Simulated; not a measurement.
## Gradients around a point defect in SnO2 with carbon replacing Sn

Defect: carbon replacing Sn, neutral cell, 36 atoms; a supercell of SnO2 (space group Pnnm) built from a computed structure from the Materials Project (it need not be an observed phase), with the ions relaxed around the defect (PBE, within the symmetry of the start).

Space group P2/m (No. 10); a = 6.8270, b = 9.7227, c = 6.8270 Å, β = 90.93°.

```csv
site,Wyckoff,site symmetry,x,y,z
C,1d,2/m,0.5000,0.0000,0.0000
Sn2,2j,2,0.5000,0.3197,0.0000
Sn4,1c,2/m,0.0000,0.0000,0.5000
Sn5,2k,2,0.0000,0.3312,0.5000
Sn7,2i,2,0.0000,0.8415,0.0000
Sn9,1b,2/m,0.0000,0.5000,0.0000
Sn10,2l,2,0.5000,0.8394,0.5000
Sn12,1h,2/m,0.5000,0.5000,0.5000
O13,4o,1,0.6681,0.8714,0.0031
O15,2n,m,0.6929,0.5000,0.0017
O16,4o,1,0.1923,0.8330,0.5025
O18,2n,m,0.1919,0.5000,0.5010
O19,2m,m,0.5027,0.0000,0.6993
O20,4o,1,0.5024,0.3309,0.6945
O22,2m,m,0.0038,0.0000,0.1975
O23,4o,1,0.0006,0.3269,0.1895
```

One atom of each set is listed; the run and its k-mesh use a cell of 36 atoms with edges of 6.83, 6.83, 9.72 Å.

All values are calculated (DFT, r2SCAN, plane waves and PAW, scalar-relativistic, 500 eV cutoff, Γ-centred 3×3×2 k-points, Fermi–Dirac smearing 0.01 eV), not measured.

V_zz is the principal component of the electric field gradient with the largest magnitude, η = (V_xx − V_yy)/V_zz and C_Q = eQV_zz/h.

Moments used: Q(17O) = -25.58 mb. A dash for C_Q marks nuclei without such a moment.

The last gradient column comes from a run on the pure host: its own cell of 6 atoms at the same lattice, r2SCAN, 7×7×10 k-points, ions relaxed with PBE. Small differences can come from the two k-meshes. Its pressure is -8 GPa.

Problem. What gradients do the nuclei at and around the defect feel?

Solution. The run is not spin-polarised.

```
site  atoms alike  distance (Å)  to the next image (Å)  V_zz (10²¹ V/m²)     η  C_Q (MHz)  V_zz (η) in the pure host
   C            1          0.00                   6.83              1.89  0.04          –            Sn -5.03 (0.90)
 O13            4          1.70                   5.82             17.40  0.82      -10.8              -11.00 (0.11)
 O19            2          2.05                   4.77            -13.62  0.36       8.42              -11.00 (0.11)
 Sn2            2          3.11                   6.61             11.94  0.13          –               -5.03 (0.90)
 O22            2          3.67                   3.67            -12.40  0.10       7.67              -11.00 (0.11)
 Sn7            2          3.75                   3.75             15.55  0.56          –               -5.03 (0.90)
Sn10            2          3.75                   3.75             -5.55  0.15          –               -5.03 (0.90)
 O20            4          3.83                   5.73            -11.07  0.39       6.85              -11.00 (0.11)
 O16            4          4.28                   4.36            -10.87  0.04       6.72              -11.00 (0.11)
 Sn4            1          4.79                   4.79             -5.68  0.85          –               -5.03 (0.90)
 O23            4          4.83                   4.85            -10.41  0.33       6.44              -11.00 (0.11)
 O15            2          5.04                   5.04            -12.33  0.01       7.63              -11.00 (0.11)
 Sn9            1          5.94                   5.94              9.04  0.17          –               -5.03 (0.90)
 O18            2          6.28                   6.28            -10.88  0.12       6.73              -11.00 (0.11)
```

The nearest sites are listed, then the nearest (where missing) and the farthest of each element: 14 of 16 sites, with |V_zz| up to 7.16 on the others.

Against the pure host, among the host's own atoms, the gradient tensor moves most on Sn7 at 3.75 Å, by 15.27 along its most changed direction (V_zz from -5.03 to 15.55, now along another axis); on O18, the farthest listed (6.28 Å), it moves by 0.12. On O13, Sn2, Sn7 and Sn9 the largest value lies along another axis than in the host, so the two V_zz can't be compared directly.

The impurity has 6 O at 1.70–2.05 Å, 2 Sn at 3.11 Å.

The defect repeats with the cell of 36 atoms, so it feels its images. O22, Sn7, Sn10, O16, Sn4, O23 and O15 and others lie about as near to a second image as to the first, so V_zz and η there (zeros too) aren't those beside a lone defect. The relaxation keeps the site symmetry 2/m of the start, so the impurity can't leave its site, and an angle of 180° at it is imposed, not found; a start off the site could end lower. The symmetry of the start holds C at 1.70 Å from its nearest O, well beyond a usual C–O bond (about 1.4 Å). This is probably a saddle point: let free, the atom would likely move off the site and bind to fewer neighbours, so the values at and beside it aren't those of the real defect. The gap on the mesh is only 0.13 eV, so the electronic state itself may be unsound. Without spin–orbit coupling (the program notes it for Sn) the gradients can shift by some per cent, and by up to a factor of two as the program warns. The cell keeps the host's lattice, and with the defect in it the r2SCAN pressure is -13 GPa. Where η is near 1 the sign of V_zz means little. At these positions the forces reach 0.4 eV/Å with r2SCAN.

The run took 3.6 min of wall time (3.6 min of CPU time) and 1.9 GiB at its peak, on 1 thread of Arm Neoverse V1 (aarch64; 8 cores open to the job, memory cap 3.0 GiB, no GPU), a shared host with a load of 0.8 a core.
